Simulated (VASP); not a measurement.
# Nb₁₂N, nudged elastic band: which settings are enough?

Nb₁₂N, slab, 13 atoms in the cell. PBE, nudged elastic band; PAW potentials Nb_sv, N (PBE set). VASP 6.6.1.

Wanted: barrier within 0.02 eV.

Path: N hops from a hollow site to the next hollow site of Nb(110).

The series start from Moving images: 1; Force threshold EDIFFG (eV/Å): -0.05; Optimiser of the band: quasi-Newton, POTIM 0.3; Spring constant SPRING: -5; First guess of the path: IDPP. Each series keeps the choices made before it, and each single choice may use up half of a tolerance. Times cover all steps of a run.

## Force threshold EDIFFG (eV/Å)

| Force threshold EDIFFG (eV/Å) | Barrier (eV) | Time (s) |
|---|---|---|
| -0.3 | 0.237 | 1342 |
| -0.1 | 0.114 | 1496 |
| -0.05 | 0.112 | 1558 |
| -0.02 (reference) | 0.112 | 1544 |

Chosen: -0.1, the loosest value from which every tighter one stays within half of the tolerance.

## Optimiser of the band

| Optimiser of the band | Barrier (eV) |
|---|---|
| quasi-Newton, POTIM 0.3 | 0.114 |
| quasi-Newton, POTIM 0.5 | 0.113 |
| quasi-Newton, POTIM 0.3, 2 steps kept | 0.114 |
| velocity quench, POTIM 0.1 | 0.116 |
| damped dynamics, POTIM 0.2, SMASS 0.8 | 0.115 |
| damped dynamics, POTIM 0.1, SMASS 2 (steepest descent) | 0.115 |

Chosen: quasi-Newton, POTIM 0.3.

## Spring constant SPRING

| Spring constant SPRING | Barrier (eV) |
|---|---|
| -5 | 0.114 |
| -1 | 0.114 |
| -15 | 0.114 |
| 0 | 0.114 |

Chosen: -5.

## First guess of the path

| First guess of the path | Barrier (eV) |
|---|---|
| IDPP | 0.114 |
| linear | 0.115 |

Chosen: IDPP.

## All choices together

| Input | Barrier (eV) | Time (s) |
|---|---|---|
| conjugate gradient (naive) | 0.111 | 1627 |
| chosen settings | 0.114 | 1496 |
| reference settings throughout | 0.112 | 1544 |

The tolerance is met.

## The input

INCAR.step1:
```
SYSTEM = Nb12N
PREC     = Normal         ! precision mode
ENCUT    = 400            ! plane-wave cutoff, eV
EDIFF    = 1E-6           ! SCF threshold, eV
ISMEAR   = 1              ! smearing method
SIGMA    = 0.1            ! smearing width, eV
LREAL    = .FALSE.        ! projectors in reciprocal space
LASPH    = .TRUE.         ! aspherical terms in the spheres
NELM     = 100            ! most SCF steps
ALGO     = Normal         ! electronic algorithm
LWAVE    = .FALSE.        ! write WAVECAR
LCHARG   = .FALSE.        ! write CHGCAR
IBRION   = 2              ! ionic algorithm
NSW      = 100            ! ionic steps
ISIF     = 2              ! what is computed and relaxed
EDIFFG   = -0.02          ! ionic threshold
POTIM    = 0.5            ! step
KPAR     = 4             
```

INCAR.step3, as INCAR.step1 but for:
```
- IBRION = 2
- NSW = 100
- ISIF = 2
- EDIFFG = -0.02
- POTIM = 0.5
+ IBRION = 1
+ POTIM = 0.3
+ NSW = 200
+ EDIFFG = -0.1
+ SPRING = -5
+ IMAGES = 1
```

KPOINTS:
```
k-points
0
Gamma
  3 3 1
```

00/POSCAR:
```
Nb12N
1.0
    6.6558000000      0.0000000000      0.0000000000
    3.3279000000      4.7063613142      0.0000000000
    0.0000000000      0.0000000000     19.8763613142
Nb N
12 1
Selective dynamics
Direct
    0.0000000000      0.0000000000      0.3018661165  F F F
    0.5000000000      0.0000000000      0.3018661165  F F F
    0.0000000000      0.5000000000      0.3018661165  F F F
    0.5000000000      0.5000000000      0.3018661165  F F F
    0.7461778873      0.5045137166      0.4143999204  T T T
    0.2493083961      0.5045137166      0.4143999204  T T T
    0.7489829906      0.0020340188      0.4144965526  T T T
    0.2494933354      0.0010133292      0.4124536485  T T T
    0.0017651797      0.0149578197      0.5303791869  T T T
    0.4832770006      0.0149578197      0.5303791869  T T T
    0.9861585994      0.5276828012      0.5330895992  T T T
    0.4998365402      0.5003269196      0.5230347489  T T T
    0.1719314937      0.1561370126      0.5812761936  T T T
```

01/POSCAR:
```
Nb12N
1.0
    6.6558000000      0.0000000000      0.0000000000
    3.3279000000      4.7063613142      0.0000000000
    0.0000000000      0.0000000000     19.8763613142
Nb N
12 1
Selective dynamics
Direct
    0.0000000000      0.0000000000      0.3018661165  F F F
    0.5000000000      0.0000000000      0.3018661165  F F F
    0.0000000000      0.5000000000      0.3018661165  F F F
    0.5000000000      0.5000000000      0.3018661165  F F F
    0.7499485395      0.5000880601      0.4143956848  T T T
    0.2499633993      0.5000880613      0.4143956852  T T T
    0.7499713546      0.0000592775      0.4145014156  T T T
    0.2499185185      0.0001629604      0.4124484222  T T T
    0.0088807312      0.0001876731      0.5303325736  T T T
    0.4909316042      0.0001876745      0.5303325716  T T T
    0.9931624136      0.5136763487      0.5280820889  T T T
    0.5067084431      0.4865819382      0.5280150890  T T T
    0.2498583036      0.0002813926      0.5813335099  T T T
```

02/POSCAR:
```
Nb12N
1.0
    6.6558000000      0.0000000000      0.0000000000
    3.3279000000      4.7063613142      0.0000000000
    0.0000000000      0.0000000000     19.8763613142
Nb N
12 1
Selective dynamics
Direct
    0.0000000000      0.0000000000      0.3018661165  F F F
    0.5000000000      0.0000000000      0.3018661165  F F F
    0.0000000000      0.5000000000      0.3018661165  F F F
    0.5000000000      0.5000000000      0.3018661165  F F F
    0.7536829057      0.4957042296      0.4143826449  T T T
    0.2506128646      0.4957042296      0.4143826449  T T T
    0.7509548284     -0.0019096567      0.4145083314  T T T
    0.2503590091     -0.0007180182      0.4124537805  T T T
    0.0163886831     -0.0145776750      0.5303698099  T T T
    0.4981889919     -0.0145776750      0.5303698099  T T T
    1.0001650099      0.4996699803      0.5230763988  T T T
    0.5135772057      0.4728455887      0.5329941426  T T T
    0.3277904440     -0.1555808879      0.5812259449  T T T
```

POSCAR.step1:
```
Nb12N
1.0
    6.6558000000      0.0000000000      0.0000000000
    3.3279000000      4.7063613142      0.0000000000
    0.0000000000      0.0000000000     19.8763613142
Nb N
12 1
Selective dynamics
Direct
    0.0000000000      0.0000000000      0.3018661165  F F F
    0.5000000000      0.0000000000      0.3018661165  F F F
    0.0000000000      0.5000000000      0.3018661165  F F F
    0.5000000000      0.5000000000      0.3018661165  F F F
   -0.2500000000      0.5000000000      0.4202570342  T T T
    0.2500000000      0.5000000000      0.4202570342  T T T
   -0.2500000000      1.0000000000      0.4202570342  T T T
    0.2500000000      1.0000000000      0.4202570342  T T T
    0.0000000000      0.0000000000      0.5386479520  T T T
    0.5000000000      0.0000000000      0.5386479520  T T T
    0.0000000000      0.5000000000      0.5386479520  T T T
    0.5000000000      0.5000000000      0.5386479520  T T T
    0.1875000000      0.1250000000      0.6167140419  T T T
```

POSCAR.step2:
```
Nb12N
1.0
    6.6558000000      0.0000000000      0.0000000000
    3.3279000000      4.7063613142      0.0000000000
    0.0000000000      0.0000000000     19.8763613142
Nb N
12 1
Selective dynamics
Direct
    0.0000000000      0.0000000000      0.3018661165  F F F
    0.5000000000      0.0000000000      0.3018661165  F F F
    0.0000000000      0.5000000000      0.3018661165  F F F
    0.5000000000      0.5000000000      0.3018661165  F F F
   -0.2500000000      0.5000000000      0.4202570342  T T T
    0.2500000000      0.5000000000      0.4202570342  T T T
   -0.2500000000      1.0000000000      0.4202570342  T T T
    0.2500000000      1.0000000000      0.4202570342  T T T
    0.0000000000      0.0000000000      0.5386479520  T T T
    0.5000000000      0.0000000000      0.5386479520  T T T
    0.0000000000      0.5000000000      0.5386479520  T T T
    0.5000000000      0.5000000000      0.5386479520  T T T
    0.3125000000     -0.1250000000      0.6167140419  T T T
```

Commands (each step's output is kept before the next begins):
```
cat potpaw_PBE.64/Nb_sv/POTCAR potpaw_PBE.64/N/POTCAR > POTCAR
cp INCAR.step1 INCAR
cp POSCAR.step1 POSCAR
mpirun -np 8 vasp_std > vasp.out
cp POSCAR.step2 POSCAR
mpirun -np 8 vasp_std > vasp.out
# 00 and 02 hold the relaxed ends; the images between are interpolated (pair-distance (IDPP))
cp INCAR.step3 INCAR
mpirun -np 8 vasp_std > vasp.out
```

The naive input happens to agree within the tolerance here, in 1627 s.

Limits: the slab is thin and the surface cell small, so the value carries both errors; a single image in the middle can't show two humps with a dip between them, and says nothing of the springs.

The chosen input took VASP 6.6.1 1496 s on 8 cores (AMD EPYC 9R14 (Zen 4)), a shared host.
